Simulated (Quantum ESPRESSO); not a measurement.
# AlO (Pm-3m) in Quantum ESPRESSO: notebook, part 2 of 3

Quantum ESPRESSO 7.5. Earlier steps stand in the parts before.

### 3 Phonons, PBEsol, target pressure 10 GPa, at which the enthalpy is minimised

Contents of pw.in:

```
&CONTROL
  calculation = 'scf'
  prefix = 'pwscf'
  outdir = './tmp'
  pseudo_dir = './pseudo'
  tprnfor = .true.
  tstress = .true.
  disk_io = 'low'
/
&SYSTEM
  ibrav = 0
  nat = 2
  ntyp = 2
  ecutwfc = 45
  ecutrho = 360
  nbnd = 10
  occupations = 'smearing'
  smearing = 'mv'
  degauss = 0.01469973
/
&ELECTRONS
  conv_thr = 4d-10
  electron_maxstep = 120
  mixing_beta = 0.5
/
ATOMIC_SPECIES
Al    26.9815 al_pbesol_v1.uspp.F.UPF
O     15.9990 o_pbesol_v1.2.uspp.F.UPF
CELL_PARAMETERS angstrom
   2.7691900000    0.0000000000    0.0000000000
   0.0000000000    2.7691900000    0.0000000000
   0.0000000000    0.0000000000    2.7691900000
ATOMIC_POSITIONS angstrom
Al     1.3845950000    1.3845950000    1.3845950000
O      0.0000000000    0.0000000000    0.0000000000
K_POINTS automatic
10 10 10 0 0 0
```

Contents of relax.in:

```
&CONTROL
  calculation = 'vc-relax'
  prefix = 'pwscf'
  outdir = './tmp'
  pseudo_dir = './pseudo'
  tprnfor = .true.
  tstress = .true.
  disk_io = 'low'
  nstep = 40
  forc_conv_thr = 0.0001
  etot_conv_thr = 1d-06
/
&SYSTEM
  ibrav = 0
  nat = 2
  ntyp = 2
  ecutwfc = 45
  ecutrho = 360
  nbnd = 10
  occupations = 'smearing'
  smearing = 'mv'
  degauss = 0.01469973
/
&ELECTRONS
  conv_thr = 4d-10
  electron_maxstep = 120
  mixing_beta = 0.5
/
&IONS
  ion_dynamics = 'bfgs'
/
&CELL
  cell_dynamics = 'bfgs'
  press = 100
  press_conv_thr = 0.2
/
ATOMIC_SPECIES
Al    26.9815 al_pbesol_v1.uspp.F.UPF
O     15.9990 o_pbesol_v1.2.uspp.F.UPF
CELL_PARAMETERS angstrom
   2.7691900000    0.0000000000    0.0000000000
   0.0000000000    2.7691900000    0.0000000000
   0.0000000000    0.0000000000    2.7691900000
ATOMIC_POSITIONS angstrom
Al     1.3845950000    1.3845950000    1.3845950000
O      0.0000000000    0.0000000000    0.0000000000
K_POINTS automatic
10 10 10 0 0 0
```

Contents of scf2.in:

```
&CONTROL
  calculation = 'scf'
  prefix = 'pwscf'
  outdir = './tmp'
  pseudo_dir = './pseudo'
  tprnfor = .true.
  tstress = .true.
  disk_io = 'low'
/
&SYSTEM
  ibrav = 0
  nat = 2
  ntyp = 2
  ecutwfc = 45
  ecutrho = 360
  nbnd = 10
  occupations = 'smearing'
  smearing = 'mv'
  degauss = 0.01469973
/
&ELECTRONS
  conv_thr = 1d-13
  electron_maxstep = 120
  mixing_beta = 0.5
  startingpot = 'file'
  startingwfc = 'file'
/
ATOMIC_SPECIES
Al    26.9815 al_pbesol_v1.uspp.F.UPF
O     15.9990 o_pbesol_v1.2.uspp.F.UPF
CELL_PARAMETERS angstrom
   2.6826153199    0.0000000000    0.0000000000
   0.0000000000    2.6826153199    0.0000000000
   0.0000000000    0.0000000000    2.6826153199
ATOMIC_POSITIONS angstrom
Al     1.3413076600    1.3413076600    1.3413076600
O      0.0000000000    0.0000000000    0.0000000000
K_POINTS automatic
10 10 10 0 0 0
```

Contents of ph.in:

```
phonons of AlO
&INPUTPH
  prefix = 'pwscf'
  outdir = './tmp'
  tr2_ph = 1d-18
  fildyn = 'dyn'
  niter_ph = 90
  alpha_mix(1) = 0.4
/
0.0000000000 0.0000000000 0.0000000000
```

Contents of dynmat.in:

```
&INPUT
  fildyn = 'dyn'
  asr = 'crystal'
  filout = 'dynmat.disp'
  fileig = 'dynmat.eig'
/
```

Potentials or basis: GBRV 1.5 PBEsol.

Started as:

```bash
> OMP_NUM_THREADS=1 pw.x -in pw.in > pw.out
> OMP_NUM_THREADS=1 pw.x -in relax.in > relax.out
> OMP_NUM_THREADS=1 pw.x -in scf2.in > scf2.out
> OMP_NUM_THREADS=1 ph.x -in ph.in > ph.out
> OMP_NUM_THREADS=1 dynmat.x -in dynmat.in > dynmat.out
```

pw.out:

```text
This program is part of the open-source Quantum ESPRESSO suite
     for quantum simulation of materials; please cite
[... 9 lines left out ...]
     --------------------
     sticks:   dense  smooth     PW     G-vecs:    dense   smooth      PW
     Sum         777     385    137                16519     5743    1141

     Using Slab Decomposition

     bravais-lattice index     =            0
     lattice parameter (alat)  =       5.2330  a.u.
     unit-cell volume          =     143.3029 (a.u.)^3
     number of atoms/cell      =            2
     number of atomic types    =            2
     number of electrons       =         9.00
     number of Kohn-Sham states=           10
     kinetic-energy cutoff     =      45.0000  Ry
     charge density cutoff     =     360.0000  Ry
     scf convergence threshold =      4.0E-10
     mixing beta               =       0.5000
     number of iterations used =            8  plain     mixing
     Exchange-correlation= SLA  PW   PSX  PSC
[... 197 lines left out ...]
          k = 0.0000 0.0000 0.0000 (   739 PWs)   bands (ev):

   -10.9440   5.2350   5.7225   5.7225   5.7225  15.7791  15.7791  21.0991
    21.0991  21.0991
[... 268 lines left out ...]
    -8.5367   3.5052   3.5052   3.9596  10.2072  11.1932  11.1932  15.3739
    22.3537  22.8047

          k =-0.5000-0.5000-0.5000 (   720 PWs)   bands (ev):

    -8.4712   3.7090   3.7090   3.7090  10.7709  10.7709  10.7709  14.5155
    22.7785  22.7785

     the Fermi energy is    10.1421 ev

!    total energy              =     -38.85390903 Ry
     estimated scf accuracy    <          2.2E-10 Ry
     smearing contrib. (-TS)   =      -0.00050250 Ry
     internal energy E=F+TS    =     -38.85340653 Ry

     The total energy is F=E-TS. E is the sum of the following terms:
     one-electron contribution =      -7.35218128 Ry
     hartree contribution      =       9.79881937 Ry
     xc contribution           =     -11.38455412 Ry
     ewald contribution        =     -29.91549050 Ry

     convergence has been achieved in  11 iterations

     Forces acting on atoms (cartesian axes, Ry/au):

     atom    1 type  1   force =     0.00000000    0.00000000    0.00000000
     atom    2 type  2   force =     0.00000000    0.00000000    0.00000000

     Total force =     0.000000     Total SCF correction =     0.000000

     Computing stress (Cartesian axis) and pressure

          total   stress  (Ry/bohr**3)                   (kbar)     P=      -41.86
  -0.00028453   0.00000000   0.00000000          -41.86        0.00        0.00
   0.00000000  -0.00028453   0.00000000            0.00      -41.86        0.00
   0.00000000   0.00000000  -0.00028453            0.00        0.00      -41.86

=------------------------------------------------------------------------------=
   JOB DONE.
=------------------------------------------------------------------------------=
```

scf2.out:

```text
This program is part of the open-source Quantum ESPRESSO suite
     for quantum simulation of materials; please cite
[... 9 lines left out ...]
     --------------------
     sticks:   dense  smooth     PW     G-vecs:    dense   smooth      PW
     Sum         749     373    121                15155     5377    1021
[... 467 lines left out ...]
   0.00068566   0.00000000   0.00000000          100.86        0.00        0.00
   0.00000000   0.00068566   0.00000000            0.00      100.86        0.00
   0.00000000   0.00000000   0.00068566            0.00        0.00      100.86

=------------------------------------------------------------------------------=
   JOB DONE.
=------------------------------------------------------------------------------=
```

Wall time 45 s (1 thread of AMD EPYC 9R45 (Zen 5), shared host); peak memory 0.07 GiB.

What came out:

* Free energy: -528.6041 eV
* Relaxed volume: 9.65 Å³/atom
* Relaxed cell: a = 2.683 Å, b = 2.683 Å, c = 2.683 Å, α = 90.00°, β = 90.00°, γ = 90.00°
* Space group after relaxing (to 0.05 Å): Pm-3m (No. 221)
* Pressure after relaxing: 10.1 GPa
* Band gap on the k mesh: none (metal or under the smearing width)
* Highest phonon frequency at Γ: -9 cm⁻¹
* Most unstable mode: 409i cm⁻¹

Step by step:
```tsv
step	energy change (eV)	largest force (eV/Å)	pressure (GPa)	volume (Å³)
1	0.0000	0.0000	-4.19	21.24
2	0.0068	0.0000	6.25	19.74
3	0.0323	0.0000	10.53	19.25
4	0.0285	0.0000	9.98	19.31
5	0.0286	0.0000	10.00	19.31
```

Final structure:
```
Al O
1.0
     2.68262    0.00000    0.00000
     0.00000    2.68262    0.00000
     0.00000    0.00000    2.68262
Al O
1 1
Direct
  0.50000 0.50000 0.50000
  0.00000 0.00000 0.00000
```

Phonon frequencies in cm⁻¹ (negative: imaginary):
```
              q point              frequencies
(0.000, 0.000, 0.000)  -409 -409 -409 -9 -9 -9
```

Optical modes at Γ, degenerate ones joined:
| cm⁻¹ | components | symmetry | active in |
| --- | --- | --- | --- |
| 409i | 3 | T1u | IR |

Caveat: the mesh is thin for the phonons of a metal; some modes are imaginary; the cell is more than 3 GPa from zero pressure, which shifts response properties; an odd number of electrons without spin polarisation forces a metal; a magnetic or distorted state may lie lower.

### 4 Phonons, PBEsol, target pressure 25 GPa, at which the enthalpy is minimised

pw.in is that of step 3.

relax.in, as its differences from that of step 3:

```diff
@@ -33,3 +33,3 @@
   cell_dynamics = 'bfgs'
-  press = 100
+  press = 250
   press_conv_thr = 0.2
```

scf2.in, as its differences from that of step 3:

```diff
@@ -31,7 +31,7 @@
 CELL_PARAMETERS angstrom
-   2.6826153199    0.0000000000    0.0000000000
-   0.0000000000    2.6826153199    0.0000000000
-   0.0000000000    0.0000000000    2.6826153199
+   2.6182821839    0.0000000000    0.0000000000
+   0.0000000000    2.6182821839    0.0000000000
+   0.0000000000    0.0000000000    2.6182821839
 ATOMIC_POSITIONS angstrom
-Al     1.3413076600    1.3413076600    1.3413076600
+Al     1.3091410919    1.3091410919    1.3091410919
 O      0.0000000000    0.0000000000    0.0000000000
```

ph.in is that of step 3.

dynmat.in is that of step 3.

Potentials or basis: GBRV 1.5 PBEsol.

Started as:

```bash
> OMP_NUM_THREADS=1 pw.x -in pw.in > pw.out
> OMP_NUM_THREADS=1 pw.x -in relax.in > relax.out
> OMP_NUM_THREADS=1 pw.x -in scf2.in > scf2.out
> OMP_NUM_THREADS=1 ph.x -in ph.in > ph.out
> OMP_NUM_THREADS=1 dynmat.x -in dynmat.in > dynmat.out
```

pw.out:

```text
This program is part of the open-source Quantum ESPRESSO suite
     for quantum simulation of materials; please cite
         "P. Giannozzi et al., J. Phys.:Condens. Matter 21 395502 (2009);
         "P. Giannozzi et al., J. Phys.:Condens. Matter 29 465901 (2017);
         "P. Giannozzi et al., J. Chem. Phys. 152 154105 (2020);
     in publications or presentations arising from this work. More details at

     Message from routine setup:
     using ibrav=0 with symmetry is DISCOURAGED, use correct ibrav instead

     G-vector sticks info
     --------------------
     sticks:   dense  smooth     PW     G-vecs:    dense   smooth      PW
     Sum         777     385    137                16519     5743    1141

     Using Slab Decomposition

     bravais-lattice index     =            0
     lattice parameter (alat)  =       5.2330  a.u.
     unit-cell volume          =     143.3029 (a.u.)^3
     number of atoms/cell      =            2
     number of atomic types    =            2
     number of electrons       =         9.00
     number of Kohn-Sham states=           10
     kinetic-energy cutoff     =      45.0000  Ry
     charge density cutoff     =     360.0000  Ry
     scf convergence threshold =      4.0E-10
     mixing beta               =       0.5000
     number of iterations used =            8  plain     mixing
     Exchange-correlation= SLA  PW   PSX  PSC
                           (   1   4  10   8   0   0   0)

     celldm(1)=   5.233011  celldm(2)=   0.000000  celldm(3)=   0.000000
     celldm(4)=   0.000000  celldm(5)=   0.000000  celldm(6)=   0.000000

     crystal axes: (cart. coord. in units of alat)
               a(1) = (   1.000000   0.000000   0.000000 )
               a(2) = (   0.000000   1.000000   0.000000 )
               a(3) = (   0.000000   0.000000   1.000000 )

     reciprocal axes: (cart. coord. in units 2 pi/alat)
               b(1) = (  1.000000  0.000000  0.000000 )
               b(2) = (  0.000000  1.000000  0.000000 )
               b(3) = (  0.000000  0.000000  1.000000 )

     PseudoPot. # 1 for Al read from file:
     al_pbesol_v1.uspp.F.UPF
     Pseudo is Ultrasoft + core correction, Zval =  3.0
     Generated by new atomic code, or converted to UPF format
     Using radial grid of  893 points,  3 beta functions with:
                l(1) =   0
                l(2) =   1
                l(3) =   2
     Q(r) pseudized with  8 coefficients,  rinner =    0.900   0.900   0.900
                                                       0.900   0.900

     PseudoPot. # 2 for O  read from file:
     o_pbesol_v1.2.uspp.F.UPF
     Pseudo is Ultrasoft + core correction, Zval =  6.0
     Generated by new atomic code, or converted to UPF format
     Using radial grid of  737 points,  5 beta functions with:
                l(1) =   0
                l(2) =   0
                l(3) =   1
                l(4) =   1
                l(5) =   2
     Q(r) pseudized with  8 coefficients,  rinner =    0.900   0.900   0.900
                                                       0.900   0.900

     atomic species   valence    mass     pseudopotential
     Al                3.00    26.98150     Al( 1.00)
     O                 6.00    15.99900     O ( 1.00)

     48 Sym. Ops., with inversion, found

   Cartesian axes

     site n.     atom                  positions (alat units)
         1        Al     tau(   1) = (   0.5000000   0.5000000   0.5000000  )
         2        O      tau(   2) = (   0.0000000   0.0000000   0.0000000  )

     number of k points=    56  Marzari-Vanderbilt smearing, width (Ry)=  0.0147
                       cart. coord. in units 2pi/alat
        k(    1) = (   0.0000000   0.0000000   0.0000000), wk =   0.0020000
        k(    2) = (   0.0000000   0.0000000   0.1000000), wk =   0.0120000
        k(    3) = (   0.0000000   0.0000000   0.2000000), wk =   0.0120000
        k(    4) = (   0.0000000   0.0000000   0.3000000), wk =   0.0120000
        k(    5) = (   0.0000000   0.0000000   0.4000000), wk =   0.0120000
        k(    6) = (   0.0000000   0.0000000  -0.5000000), wk =   0.0060000
[... 48 lines left out ...]
        k(   55) = (   0.4000000  -0.5000000  -0.5000000), wk =   0.0120000
        k(   56) = (  -0.5000000  -0.5000000  -0.5000000), wk =   0.0020000

     Dense  grid:    16519 G-vectors     FFT dimensions: (  32,  32,  32)

     Smooth grid:     5743 G-vectors     FFT dimensions: (  24,  24,  24)

     Initial potential from superposition of free atoms

     starting charge       8.9976, renormalised to       9.0000
     Starting wfcs are    8 randomized atomic wfcs +    2 random wfcs

     Self-consistent Calculation

     iteration #  1     ecut=    45.00 Ry     beta= 0.50
     Davidson diagonalization with overlap
     ethr =  1.00E-02,  avg # of iterations =  4.6

     total energy              =     -38.73840510 Ry
     estimated scf accuracy    <       0.29521932 Ry

     iteration #  2     ecut=    45.00 Ry     beta= 0.50
     Davidson diagonalization with overlap
     ethr =  3.28E-03,  avg # of iterations =  1.9
[... 57 lines left out ...]
     total energy              =     -38.85390903 Ry
     estimated scf accuracy    <          8.9E-10 Ry

     iteration # 11     ecut=    45.00 Ry     beta= 0.50
     Davidson diagonalization with overlap
     ethr =  9.84E-12,  avg # of iterations =  1.7

     End of self-consistent calculation

          k = 0.0000 0.0000 0.0000 (   739 PWs)   bands (ev):

   -10.9440   5.2350   5.7225   5.7225   5.7225  15.7791  15.7791  21.0991
    21.0991  21.0991

          k = 0.0000 0.0000 0.1000 (   743 PWs)   bands (ev):

   -10.8571   4.0471   5.7731   5.7731   6.6943  15.6424  15.9543  20.9964
    20.9964  21.5616
[... 83 lines left out ...]
    -9.2658   1.8525   2.3879   6.6827   8.8141  14.0042  15.1833  19.4397
    21.7697  23.9464

          k = 0.0000 0.4000-0.5000 (   730 PWs)   bands (ev):

    -9.1769   1.7959   2.4305   6.7334   8.3029  14.4822  15.1258  18.8831
    22.1467  23.8389

          k = 0.0000-0.5000-0.5000 (   720 PWs)   bands (ev):

    -9.0928   2.1309   2.1309   6.7830   7.7216  15.1193  15.1193  18.1456
    23.4478  23.5825

          k = 0.1000 0.1000 0.1000 (   730 PWs)   bands (ev):

   -10.6875   3.4805   5.3094   5.3094   7.9992  15.7784  15.7784  19.8392
    22.2149  22.2149

          k = 0.1000 0.1000 0.2000 (   730 PWs)   bands (ev):
[... 56 lines left out ...]
    -9.2087   1.9723   2.5011   6.2889   8.9630  13.8790  14.7879  19.4773
    21.0850  23.6594

          k = 0.1000 0.4000-0.5000 (   726 PWs)   bands (ev):

    -9.1215   1.9192   2.5401   6.3574   8.4659  14.2850  14.6476  19.1746
    21.2862  23.5253

          k = 0.1000-0.5000-0.5000 (   728 PWs)   bands (ev):

    -9.0388   2.2466   2.2466   6.4229   7.8987  14.6807  14.6807  18.6349
    21.8506  23.3990

          k = 0.2000 0.2000 0.2000 (   736 PWs)   bands (ev):

   -10.0255   2.4135   4.5169   4.5169  10.2234  15.0872  15.0872  17.9691
    23.9233  23.9233

          k = 0.2000 0.2000 0.3000 (   729 PWs)   bands (ev):
[... 31 lines left out ...]
    -9.0538   2.3107   2.8209   5.3749   9.3885  13.2463  13.7710  19.1145
    20.7059  23.1921

          k = 0.2000 0.4000-0.5000 (   722 PWs)   bands (ev):

    -8.9712   2.2695   2.8485   5.4771   8.9392  13.4547  13.5659  19.5450
    20.0603  23.0407

          k = 0.2000-0.5000-0.5000 (   724 PWs)   bands (ev):

    -8.8926   2.5743   2.5743   5.5721   8.4189  13.5772  13.5772  19.4639
    19.8401  23.0974

          k = 0.3000 0.3000 0.3000 (   735 PWs)   bands (ev):

    -9.2483   2.4366   3.9318   3.9318  10.7256  13.3188  13.3188  17.9211
    22.9024  22.9024

          k = 0.3000 0.3000 0.4000 (   723 PWs)   bands (ev):
[... 11 lines left out ...]
    -8.8503   2.7924   3.2779   4.3988   9.9964  12.2015  12.5323  17.8883
    21.4133  22.8833

          k = 0.3000 0.4000-0.5000 (   724 PWs)   bands (ev):

    -8.7742   2.7766   3.2817   4.5307   9.6547  12.0635  12.5023  17.6711
    21.2270  22.7545

          k = 0.3000-0.5000-0.5000 (   724 PWs)   bands (ev):

    -8.7013   3.0449   3.0449   4.6444   9.2372  12.2627  12.2627  17.2197
    21.2436  22.8985

          k = 0.4000 0.4000 0.4000 (   705 PWs)   bands (ev):

    -8.6745   3.2277   3.7215   3.7215  10.3995  11.5132  11.5132  16.6455
    22.0184  22.7367

          k = 0.4000 0.4000-0.5000 (   710 PWs)   bands (ev):

    -8.6044   3.2794   3.6191   3.9165  10.2968  11.1102  11.5686  16.0828
    22.1247  22.6955

          k = 0.4000-0.5000-0.5000 (   704 PWs)   bands (ev):

    -8.5367   3.5052   3.5052   3.9596  10.2072  11.1932  11.1932  15.3739
    22.3537  22.8047

          k =-0.5000-0.5000-0.5000 (   720 PWs)   bands (ev):

    -8.4712   3.7090   3.7090   3.7090  10.7709  10.7709  10.7709  14.5155
    22.7785  22.7785

     the Fermi energy is    10.1421 ev

!    total energy              =     -38.85390903 Ry
     estimated scf accuracy    <          2.2E-10 Ry
     smearing contrib. (-TS)   =      -0.00050250 Ry
     internal energy E=F+TS    =     -38.85340653 Ry

     The total energy is F=E-TS. E is the sum of the following terms:
     one-electron contribution =      -7.35218128 Ry
     hartree contribution      =       9.79881937 Ry
     xc contribution           =     -11.38455412 Ry
     ewald contribution        =     -29.91549050 Ry

     convergence has been achieved in  11 iterations

     Forces acting on atoms (cartesian axes, Ry/au):

     atom    1 type  1   force =     0.00000000    0.00000000    0.00000000
     atom    2 type  2   force =     0.00000000    0.00000000    0.00000000

     Total force =     0.000000     Total SCF correction =     0.000000

     Computing stress (Cartesian axis) and pressure

          total   stress  (Ry/bohr**3)                   (kbar)     P=      -41.86
  -0.00028453   0.00000000   0.00000000          -41.86        0.00        0.00
   0.00000000  -0.00028453   0.00000000            0.00      -41.86        0.00
   0.00000000   0.00000000  -0.00028453            0.00        0.00      -41.86

=------------------------------------------------------------------------------=
   JOB DONE.
=------------------------------------------------------------------------------=
```

Wall time 47 s (1 thread of AMD EPYC 9R45 (Zen 5), shared host); peak memory 0.07 GiB.

What came out:

* Free energy: -528.4579 eV
* Relaxed volume: 8.97 Å³/atom
* Relaxed cell: a = 2.618 Å, b = 2.618 Å, c = 2.618 Å, α = 90.00°, β = 90.00°, γ = 90.00°
* Space group after relaxing (to 0.05 Å): Pm-3m (No. 221)
* Pressure after relaxing: 25.1 GPa
* Band gap on the k mesh: none (metal or under the smearing width)
* Highest phonon frequency at Γ: -7 cm⁻¹
* Most unstable mode: 419i cm⁻¹

The path:
```tsv
step	energy change (eV)	largest force (eV/Å)	pressure (GPa)	volume (Å³)
1	0.0000	0.0000	-4.19	21.24
2	0.1323	0.0000	21.45	18.23
3	0.1840	0.0000	25.92	17.88
4	0.1727	0.0000	24.98	17.95
5	0.1729	0.0000	25.00	17.95
```

Final structure:
```
Al O
1.0
     2.61828    0.00000    0.00000
     0.00000    2.61828    0.00000
     0.00000    0.00000    2.61828
Al O
1 1
Direct
  0.50000 0.50000 0.50000
  0.00000 0.00000 0.00000
```

Phonon frequencies in cm⁻¹ (negative: imaginary):
```tsv
q point	frequencies
(0.000, 0.000, 0.000)	-419 -419 -419 -7 -7 -7
```

Optical modes at Γ, degenerate ones joined:
```tsv
cm⁻¹	components	symmetry	active in
419i	3	T1u	IR
```

Caveat: the mesh is thin for the phonons of a metal; some modes are imaginary; the volume moved by over 15 % at a fixed basis, so the end points are rough; the cell is more than 3 GPa from zero pressure, which shifts response properties; an odd number of electrons without spin polarisation forces a metal; a magnetic or distorted state may lie lower.

[end of part 2 of 3]
